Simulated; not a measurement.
CsCl-type RbCl

Method: PBE, scalar-relativistic; no spin polarisation; PAW, 420 eV, Γ-centred 10×10×10 mesh, 0.05 eV Gaussian smearing; PAW files: the program's generated set soft_2.

```
Rb Cl
1.0
     4.00134    0.00000    0.00000
     0.00000    4.00134    0.00000
     0.00000    0.00000    4.00134
Rb Cl
1 1
Direct
  0.00000 0.00000 0.00000
  0.50000 0.50000 0.50000
```

The compound is reported in the structure type of the start.

Question: Which orbitals make up the states within about 0.6 eV of each band edge?

Answer: Valence edge: Cl 3p 99 %. Conduction edge: Rb 5s 76 %, Cl 3s 16 %. Shares are among the projected shells; the gap is 4.76 eV.

Density of states (tetrahedra, averaged over 0.4 eV; states/eV per cell of 2 atoms; energy in eV from the Fermi level; projections on Löwdin-orthogonalised atomic orbitals, summed over sites):

```tsv
E	total	Cl 3p	Rb 5s	Rb 4p	Cl 3s	Rb 4s
-4.05	0.0	0.0	0.0	0.0	0.0	0.0
-3.65	0.9	0.8	0.1	0.0	0.0	0.0
-3.25	5.8	5.4	0.2	0.1	0.0	0.0
-2.85	4.4	4.3	0.0	0.0	0.0	0.0
-2.45	3.9	3.9	0.0	0.0	0.0	0.0
-2.05	0.0	0.0	0.0	0.0	0.0	0.0
-1.65	0.0	0.0	0.0	0.0	0.0	0.0
-1.25	0.0	0.0	0.0	0.0	0.0	0.0
-0.85	0.0	0.0	0.0	0.0	0.0	0.0
-0.45	0.0	0.0	0.0	0.0	0.0	0.0
-0.05	0.0	0.0	0.0	0.0	0.0	0.0
0.35	0.0	0.0	0.0	0.0	0.0	0.0
0.75	0.0	0.0	0.0	0.0	0.0	0.0
1.15	0.0	0.0	0.0	0.0	0.0	0.0
1.55	0.0	0.0	0.0	0.0	0.0	0.0
1.95	0.0	0.0	0.0	0.0	0.0	0.0
2.35	0.0	0.0	0.0	0.0	0.0	0.0
2.75	0.1	0.0	0.1	0.0	0.0	0.0
3.15	0.1	0.0	0.1	0.0	0.0	0.0
3.55	0.2	0.0	0.2	0.0	0.0	0.0
3.95	0.7	0.0	0.3	0.0	0.0	0.0
```

Formal charges Rb⁺, Cl⁻ balance and leave closed shells on every ion, so a band insulator is expected, and the gap is 4.76 eV.

The lowest excitation takes an electron from Cl back to Rb, as in ionic insulators.

Semilocal functionals underestimate band gaps, commonly by a third or more.

Time and hardware: the PBE single point behind this (2 atoms in its input) took 9.8 s of wall time on 2 threads of Arm Neoverse V1, with a peak memory of 0.34 GiB. Command: `dft run input.yaml --threads 2 --pin off --max-ram 2662MiB --backend cpu --events-out ev --progress --plain --runs-dir out`. The host was shared with other jobs. The program was a development build.
